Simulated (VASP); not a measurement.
# Co2Si12H (an interface model) in VASP: relaxation of the atoms with PBEsol

Aim: the relaxation of the atoms of Co2Si12H (an interface model) with PBEsol.

All numbers are computed with VASP 6.6.1; they aren't measurements. Logs are shortened: lines on timing, memory, paths and dates and some standing lists are left out, and cuts for length are marked.

**1. The structure**

The cell holds a interface, 15 atoms: a = 3.844 Å, b = 3.844 Å, c = 30.379 Å, α = 90.00°, β = 90.00°, γ = 120.00°.

The cell was built by a generator and needn't be a form met in nature.

**2. Relaxation of the atoms, PBEsol**

INCAR

```
  ALGO = Normal
  DIPOL = 0.5 0.5 0.526
  EDIFF = 1E-7
  EDIFFG = -0.02
  ENCUT = 520
  GGA = PS
  IBRION = 2
  IDIPOL = 3
  ISIF = 2
  ISMEAR = 1
  KPAR = 4
  LASPH = T
  LCHARG = F
  LDIPOL = T
  LREAL = F
  LWAVE = F
  NELM = 120
  NSW = 90
  PREC = Accurate
  SIGMA = 0.1
```

KPOINTS

```
k-points
0
Gamma
  10 10 1
```

POSCAR

```
Co2Si12H
1.0
    3.8436203400      0.0000000000      0.0000000000
   -1.9218101200      3.3286729000      0.0000000000
    0.0000000000      0.0000000000     30.3791969200
Si Co H
12 2 1
Direct
    0.0000000000      0.0000000000      0.2468794700
    0.6666670000      0.3333330000      0.2727056700
    0.6666670000      0.3333330000      0.3501842900
    0.3333330000      0.6666670000      0.3760104900
    0.3333330000      0.6666670000      0.4534891000
    0.0000000000      0.0000000000      0.4793153100
    0.0000000000      0.0000000000      0.5567906300
    0.6666670000      0.3333330000      0.5826168400
    0.6666670000      0.3333330000      0.6550348100
    0.0000000000      1.0000000000      0.7041886800
    0.3333340000      0.6666660000      0.7533425500
    0.6666670000      0.3333330000      0.8024964200
    0.3333340000      0.6666660000      0.6796117500
    0.0000000000      1.0000000000      0.7779194900
    0.0000000000      0.0000000000      0.1975035800
```

Potentials or basis: VASP PAW PBE potentials, release 64 (Si, Co, H).

Run with:

```sh
$ cat potpaw_PBE.64/Si/POTCAR potpaw_PBE.64/Co/POTCAR potpaw_PBE.64/H/POTCAR > POTCAR
$ mpirun -np 4 vasp_std > vasp.out
```

OUTCAR:

```text
EDIFF = 1E-7
   EDIFFG = -0.02
   ENCUT = 520
   GGA = PS
   IBRION = 2
   ISIF = 2
   ISMEAR = 1
   LASPH = T
   LREAL = F
   NELM = 120
   NSW = 90
   PREC = Accurate

 ion  position               nearest neighbor table
   1  0.000  0.000  0.247-  15 1.50   2 2.35   2 2.35   2 2.35
   2  0.667  0.333  0.273-   1 2.35   1 2.35   1 2.35   3 2.35
   3  0.667  0.333  0.350-   4 2.35   4 2.35   4 2.35   2 2.35
   4  0.333  0.667  0.376-   3 2.35   3 2.35   3 2.35   5 2.35
   5  0.333  0.667  0.453-   6 2.35   6 2.35   6 2.35   4 2.35
   6  0.000  0.000  0.479-   7 2.35   5 2.35   5 2.35   5 2.35
   7  0.000  0.000  0.557-   6 2.35   8 2.35   8 2.35   8 2.35
   8  0.667  0.333  0.583-   9 2.20   7 2.35   7 2.35   7 2.35
   9  0.667  0.333  0.655-   8 2.20  13 2.34  13 2.34  13 2.34  10 2.67  10 2.67  10 2.67
  10  0.000  0.000  0.704-  14 2.24  13 2.34  13 2.34  13 2.34   9 2.67  11 2.67  11 2.67   9 2.67
                             9 2.67  11 2.67
  11  0.333  0.667  0.753-  13 2.24  14 2.34  14 2.34  14 2.34  12 2.67  10 2.67  10 2.67  12 2.67
                            12 2.67  10 2.67
  12  0.667  0.333  0.802-  14 2.34  14 2.34  14 2.34  11 2.67  11 2.67  11 2.67
  13  0.333  0.667  0.680-  11 2.24  10 2.34  10 2.34   9 2.34   9 2.34   9 2.34  10 2.34
  14  0.000  0.000  0.778-  10 2.24  12 2.34  11 2.34  11 2.34  12 2.34  12 2.34  11 2.34
  15  0.000  0.000  0.198-   1 1.50

  LATTYP: Found a hexagonal cell.
 ALAT       =     3.8436203400
 C/A-ratio  =     7.9037975223

  Lattice vectors:

 A1 = (   3.8436203400,   0.0000000000,   0.0000000000)
 A2 = (  -1.9218101200,   3.3286729000,   0.0000000000)
 A3 = (   0.0000000000,   0.0000000000,  30.3791969200)

Analysis of symmetry for initial positions (statically):
=====================================================================
 Subroutine PRICEL returns:
 Original cell was already a primitive cell.

 Routine SETGRP: Setting up the symmetry group for a
 hexagonal supercell.

 Subroutine GETGRP returns: Found  6 space group operations
 (whereof  6 operations were pure point group operations)
 out of a pool of 24 trial point group operations.

The static configuration has the point symmetry C_3v.

Analysis of symmetry for dynamics (positions and initial velocities):
=====================================================================
 Subroutine PRICEL returns:
 Original cell was already a primitive cell.

 Routine SETGRP: Setting up the symmetry group for a
 hexagonal supercell.

 Subroutine GETGRP returns: Found  6 space group operations
 (whereof  6 operations were pure point group operations)
 out of a pool of 24 trial point group operations.

The dynamic configuration has the point symmetry C_3v.

 Subroutine INISYM returns: Found  6 space group operations
 (whereof  6 operations are pure point group operations),
 and found     1 'primitive' translations

----------------------------------------------------------------------------------------

                                     Primitive cell

  volume of cell :     388.6762

  direct lattice vectors                    reciprocal lattice vectors
     3.843620340  0.000000000  0.000000000     0.260171378  0.150210009  0.000000000
    -1.921810120  3.328672900  0.000000000     0.000000000  0.300420026  0.000000000
     0.000000000  0.000000000 30.379196920     0.000000000  0.000000000  0.032917263

  length of vectors
     3.843620340  3.843620352 30.379196920     0.300420027  0.300420026  0.032917263

  position of ions in fractional coordinates (direct lattice)
     0.000000000  0.000000000  0.246879470
     0.666667000  0.333333000  0.272705670
     0.666667000  0.333333000  0.350184290
     0.333333000  0.666667000  0.376010490
     0.333333000  0.666667000  0.453489100
     0.000000000  0.000000000  0.479315310
     0.000000000  0.000000000  0.556790630
     0.666667000  0.333333000  0.582616840
     0.666667000  0.333333000  0.655034810
     0.000000000  0.000000000  0.704188680
     0.333334000  0.666666000  0.753342550
     0.666667000  0.333333000  0.802496420
     0.333334000  0.666666000  0.679611750
     0.000000000  0.000000000  0.777919490
     0.000000000  0.000000000  0.197503580

  ion indices of the primitive-cell ions
   primitive index   ion index
[... 56 lines left out ...]
  0.400000  0.200000  0.000000      6.000000
  0.300000  0.300000  0.000000      6.000000
   k-points           NKPTS =     14   k-points in BZ     NKDIM =     14   number of bands    NBANDS=     41
   number of dos      NEDOS =    301   number of ions     NIONS =     15
   total plane-waves  NPLWV = 216000
   dimension x,y,z NGX =    30 NGY =   30 NGZ =  240
   dimension x,y,z NGXF=    60 NGYF=   60 NGZF=  480
   ions per type =              12   2   1
   NGX,Y,Z   is equivalent  to a cutoff of  12.98, 12.98, 13.13 a.u.
   NGXF,Y,Z  is equivalent  to a cutoff of  25.95, 25.95, 26.27 a.u.
 SYSTEM =  unknown system
   PREC   = accura    normal or accurate (medium, high low for compatibility)
   ISTART =      0    job   : 0-new  1-cont  2-samecut
   ICHARG =      2    charge: 1-file 2-atom 10-const
   ISPIN  =      1    spin polarized calculation?
   LNONCOLLINEAR =      F non collinear calculations
   LSORBIT =      F    spin-orbit coupling
   LASPH  =      T    aspherical Exc in radial PAW
   ENCUT  =  520.0 eV  38.22 Ry    6.18 a.u.   7.15  7.15 56.49*2*pi/ulx,y,z
   NELM   =    120;   NELMIN=  2; NELMDL= -5     # of ELM steps
   EDIFF  = 0.1E-06   stopping-criterion for ELM
   LREAL  =      F    real-space projection
   EDIFFG = -.2E-01   stopping-criterion for IOM
   NSW    =     90    number of steps for IOM
   IBRION =      2    ionic relax: 0-MD 1-quasi-New 2-CG
   NFREE  =      1    steps in history (QN), initial steepest desc. (CG)
   ISIF   =      2    stress and relaxation
   ISYM   =      2    0-nonsym 1-usesym 2-fastsym
   POTIM  = 0.5000    time-step for ionic-motion
   TEBEG  =    0.0;   TEEND  =   0.0 temperature during run
   PSTRESS=    0.0 pullay stress
   NELECT =      67.0000    total number of electrons
   NUPDOWN=      -1.0000    fix difference up-down
   EMIN   =  10.00;   EMAX   =-10.00  energy-range for DOS
   EFERMI =   0.00;   METHOD = LEGACY
   ISMEAR =     1;   SIGMA  =   0.10  broadening in eV -4-tet -1-fermi 0-gaus
   EFERMI_NEDOS =   21; number of points for ismear=-14 and -15
   IALGO  =     38    algorithm
   IMIX   =      4    mixing-type and parameters
     AMIX     =   0.40;   BMIX     =  1.00
     AMIX_MAG =   1.60;   BMIX_MAG =  1.00
  volume/ion in A,a.u.               =      25.91       174.86
  Fermi-wavevector in a.u.,A,eV,Ry     =   0.911109  1.721747 11.294470  0.830120
  Thomas-Fermi vector in A             =   2.035350
   LORBIT       =      0    0 simple, 1 ext, 2 COOP (PROOUT), +10 PAW based schemes
   GGA     = PS    functional components
   LHFCALC =     F    Hartree Fock is set to
   AEXX    =    0.0000 exact exchange contribution
   IVDW    =     0    specifies the selected vdW correction
   LEPSILON=     F    determine dielectric tensor
   LRPA    =     F    only Hartree local field effects (RPA)
 conjugate gradient relaxation of ions
 non-spin polarized calculation
 Methfessel and Paxton  Order N= 1 SIGMA  =   0.10
  energy-cutoff  :      520.00
  volume of cell :      388.68
 maximum number of plane-waves:     10525
 NGX is ok and might be reduce to    30
   NGX = 15   NGY = 15   NGZ =113

 dipolmoment           0.000000      0.000000     -0.024484 electrons x Angstroem

--------------------------------------- Ionic step        1  -------------------------------------------

 number of electron      66.9999994 magnetization

 Free energy of the ion-electron system (eV)
  ---------------------------------------------------
  ext. energy  EPLUGINS =         0.00000000
  ---------------------------------------------------
  free energy    TOTEN  =       -88.59440801 eV

  energy without entropy =      -88.59051972  energy(sigma->0) =      -88.59311191

------------------------ aborting loop because EDIFF is reached ----------------------------------------

 vacuum level on the upper side and lower side of the slab       (xc-potential included)        -0.246        -0.636

  FORCE on cell =-STRESS in cart. coord.  units (eV):
  Direction    XX          YY          ZZ          XY          YZ          ZX
  --------------------------------------------------------------------------------------
  -------------------------------------------------------------------------------------
  Total       -4.9955398     -4.9955400      1.2506443     -0.0000001      0.0000000      0.0000000
  in kB      -20.5923123    -20.5923128      5.1553305     -0.0000003      0.0000000      0.0000000
  external PRESSURE =     -12.0097649 kB  Pullay stress =       0.0000000 kB
[... 128 lines left out ...]
  FREE ENERGIE OF THE ION-ELECTRON SYSTEM (eV)
  ---------------------------------------------------
  free  energy   TOTEN  =       -88.8866885744 eV

  energy  without entropy=      -88.8861795161  energy(sigma->0) =      -88.88651889

[... ionic steps 4 to 29 ...]

--------------------------------------- Ionic step       30  -------------------------------------------

 number of electron      66.9999995 magnetization

------------------------ aborting loop because EDIFF is reached ----------------------------------------
[... 93 lines left out ...]
--------------------------------------- Ionic step       32  -------------------------------------------

 number of electron      66.9999995 magnetization

 dipolmoment           0.000000      0.000000      0.041246 electrons x Angstroem

 Free energy of the ion-electron system (eV)
  ---------------------------------------------------
  ext. energy  EPLUGINS =         0.00000000
  ---------------------------------------------------
  free energy    TOTEN  =       -89.01412015 eV

  energy without entropy =      -89.00967305  energy(sigma->0) =      -89.01263778

 E-fermi :   2.6384     XC(G=0):  -6.9019

 val. band max:        2.6283152141   @ k =   0.3000   0.3000   0.0000
 cond. band min:       2.6594509491   @ k =   0.1000  -0.0000   0.0000
 fundamental gap:      0.0311357351
 Fermi energy:         2.6384455708

 k-point     1 :       0.0000    0.0000    0.0000
  band No.  band energies     occupation
      1     -10.1396      2.00000
      2      -9.3812      2.00000
      3      -9.0005      2.00000
      4      -8.4982      2.00000
      5      -8.0297      2.00000
      6      -7.4951      2.00000
[... 605 lines left out ...]
     40       5.7485      0.00000
     41       5.7685      0.00000

------------------------ aborting loop because EDIFF is reached ----------------------------------------

 vacuum level on the upper side and lower side of the slab       (xc-potential included)         0.274        -0.300

  FORCE on cell =-STRESS in cart. coord.  units (eV):
  Direction    XX          YY          ZZ          XY          YZ          ZX
  --------------------------------------------------------------------------------------
  -------------------------------------------------------------------------------------
  Total       -1.1085735     -1.1085735     -0.0722965     -0.0000000      0.0000000     -0.0000000
  in kB       -4.5696947     -4.5696948     -0.2980164     -0.0000001      0.0000000     -0.0000000
  external PRESSURE =      -3.1458020 kB  Pullay stress =       0.0000000 kB
[... 30 lines left out ...]
  FREE ENERGIE OF THE ION-ELECTRON SYSTEM (eV)
  ---------------------------------------------------
  free  energy   TOTEN  =       -89.0141201485 eV

  energy  without entropy=      -89.0096730515  energy(sigma->0) =      -89.01263778

 reached required accuracy - stopping structural energy minimisation

 vacuum level on the upper side and lower side of the slab         7.622         7.039
```

Wall time 32 min (4 MPI ranks of AMD EPYC 9R45 (Zen 5), shared host); peak memory 0.66 GiB.

Results:

| Quantity | Value |
| --- | --- |
| Free energy | -89.0141 eV |
| Energy gained by relaxing | 28.0 meV/atom |
| Ionic steps | 32 |
| Largest force after relaxing | 0.012 eV/Å |
| Band gap on the k mesh | none (metal or under the smearing width) |

Forces on the atoms (eV/Å):
```
Si   0.000  0.000  0.006
Si   0.000  0.000 -0.007
Si   0.000  0.000  0.005
Si   0.000  0.000 -0.001
Si   0.000  0.000 -0.012
Si   0.000  0.000  0.005
Si   0.000  0.000  0.001
Si   0.000  0.000  0.005
Si   0.000  0.000  0.011
Si   0.000  0.000  0.003
Si   0.000  0.000 -0.004
Si   0.000  0.000  0.000
Co   0.000  0.000 -0.011
Co   0.000  0.000 -0.001
H    0.000  0.000  0.002
```

The path:
```
step  energy change (eV)  largest force (eV/Å)  pressure (GPa)
   1              0.0000                2.7391           -1.20
   2             -0.2900                0.7003           -1.34
   3             -0.2923                0.8054           -1.32
   4             -0.3540                0.5666           -1.12
   5             -0.3720                0.4307           -0.94
   6             -0.4014                0.2679           -0.80
   7             -0.4015                0.2883           -0.80
   8             -0.4093                0.1613           -0.64
   9             -0.4093                0.1606           -0.65
  10             -0.4125                0.0778           -0.60
  11             -0.4130                0.0903           -0.58
  12             -0.4144                0.0590           -0.57
  13             -0.4151                0.1005           -0.55
  14             -0.4161                0.0696           -0.54
  15             -0.4164                0.0732           -0.52
  16             -0.4171                0.0492           -0.51
  17             -0.4172                0.0532           -0.51
  18             -0.4176                0.0412           -0.51
  19             -0.4178                0.0319           -0.50
  20             -0.4181                0.0314           -0.49
  21             -0.4183                0.0494           -0.48
  22             -0.4186                0.0355           -0.46
  23             -0.4188                0.0322           -0.43
  24             -0.4187                0.0663           -0.38
  25             -0.4189                0.0386           -0.41
  26             -0.4191                0.0361           -0.40
  27             -0.4193                0.0379           -0.37
  28             -0.4194                0.0503           -0.32
  29             -0.4194                0.0403           -0.34
  30             -0.4196                0.0248           -0.32
  31             -0.4196                0.0292           -0.32
  32             -0.4197                0.0117           -0.31
```

Final structure:
```yaml
crystal:
  lattice:
    - [3.84362, 0.00000, 0.00000]
    - [-1.92181, 3.32867, 0.00000]
    - [0.00000, 0.00000, 30.37920]
  atoms:
    - { symbol: Si, position: [0.00000, 0.00000, 0.24859] }
    - { symbol: Si, position: [0.66667, 0.33333, 0.27364] }
    - { symbol: Si, position: [0.66667, 0.33333, 0.35100] }
    - { symbol: Si, position: [0.33333, 0.66667, 0.37685] }
    - { symbol: Si, position: [0.33333, 0.66667, 0.45431] }
    - { symbol: Si, position: [0.00000, 0.00000, 0.48005] }
    - { symbol: Si, position: [0.00000, 0.00000, 0.55751] }
    - { symbol: Si, position: [0.66667, 0.33333, 0.58318] }
    - { symbol: Si, position: [0.66667, 0.33333, 0.66085] }
    - { symbol: Si, position: [0.00000, 0.00000, 0.70003] }
    - { symbol: Si, position: [0.33333, 0.66667, 0.75393] }
    - { symbol: Si, position: [0.66667, 0.33333, 0.79482] }
    - { symbol: Co, position: [0.33333, 0.66667, 0.67947] }
    - { symbol: Co, position: [0.00000, 0.00000, 0.77492] }
    - { symbol: H, position: [0.00000, 0.00000, 0.19893] }
```

Levels at points of the mesh, in eV from the Fermi level:
| k point | band 32 | band 33 | band 34 | band 35 | band 36 | band 37 |
| --- | --- | --- | --- | --- | --- | --- |
| (0.00, 0.00, 0.00) | 0.61 | 1.24 | 1.35 | 1.49 | 1.79 | 2.09 |
| (0.50, 0.00, 0.00) | -1.41 | -1.12 | -0.44 | 0.24 | 0.56 | 0.96 |

Caveat: the PAW data sets were made with another functional, which shifts forces and pressure a little. Spin polarisation is off, so any magnetic state and its effect on volume and gap are missing.
